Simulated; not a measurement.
Method: DFT PBE, scalar-relativistic, plane waves, PAW. All cells share a 420 eV cutoff and Γ-centred k meshes spaced at most about 0.3 Å⁻¹ (about 0.25 or finer for metals, 2π included). No spin polarisation.

All energies are static (0 K, no zero-point motion).

**Question.** Order these relaxed structures of Si2As2O by energy, lowest first, with the energy over the lowest of them.
A. Space group P4/nmm (No. 129), tetragonal, a = 4.315 Å, c = 10.375 Å. Si on a site of symmetry -4m2 has 4 O at 2.30 Å and 4 As at 2.66 Å; Si on a site of symmetry 4mm has 5 As at 2.45–2.47 Å; around As on a site of symmetry -4m2 lie 4 Si at 2.45 Å and 4 As at 3.05 Å; O is surrounded by 4 Si at 2.30 Å and 1 As at 2.35 Å; 1 more site not described.
B. Space group P6/mmm (No. 191), hexagonal, a = 4.333 Å, c = 5.197 Å. Around Si lie 3 O at 2.50 Å, 3 Si at 2.50 Å and 2 As at 2.60 Å; As is surrounded by 3 As at 2.50 Å and 2 Si at 2.60 Å; O has 6 Si at 2.50 Å (long against the sum of covalent radii).
C. Space group I4/mmm (No. 139), tetragonal, a = 5.147 Å, c = 6.507 Å. Si is surrounded by 4 As at 2.59 Å; As has 1 O at 1.92 Å and 4 Si at 2.59 Å; O has 2 As at 1.92 Å.
D. Space group P-6m2 (No. 187), hexagonal, a = 3.774 Å, c = 9.619 Å. Around Si on its first site lie 3 Si at 2.18 Å; Si on its second site is surrounded by 3 Si at 2.18 Å; As has 1 O at 1.81 Å; O is surrounded by 2 As at 1.81 Å.

**Answer.** A (0 meV/atom), B (14 meV/atom), C (58 meV/atom), D (211 meV/atom). Counting As or Si atoms around O (for each partner element, those within 1.25 times its shortest distance or 1.15 times the sum of covalent radii, where it is the nearest in units of that sum or under 1.3; the shortest distance is added where it exceeds 1.18 times the sum of covalent radii): A has O 5 from 2.3 Å; B has O 6 from 2.5 Å; C has O 2; D has O 2. B holds Si–Si nets (shortest 2.50 Å) and As–As nets (shortest 2.50 Å); D holds Si–Si nets (shortest 2.18 Å) (bonds between like non-metal atoms; other contacts aren't counted). All come from invented guesses. The lowest form computed isn't among them: it has space group P6/mmm (No. 191), 17.1 Å³/atom and lies 0.49 eV/atom below the best shown. Even the lowest of the cells shown lies +0.19 eV/atom against the elements.

For metals, differences of a few meV/atom aren't resolved. No dispersion correction is applied, so the spacing and binding between layers, chains or molecules are poorly described (P-6m2), and this can change margins and order among such cells. Cells relaxed within their symmetry can be saddle points. Some structure types and database cells were kept out of the candidates from the start, so a known form may be missing.
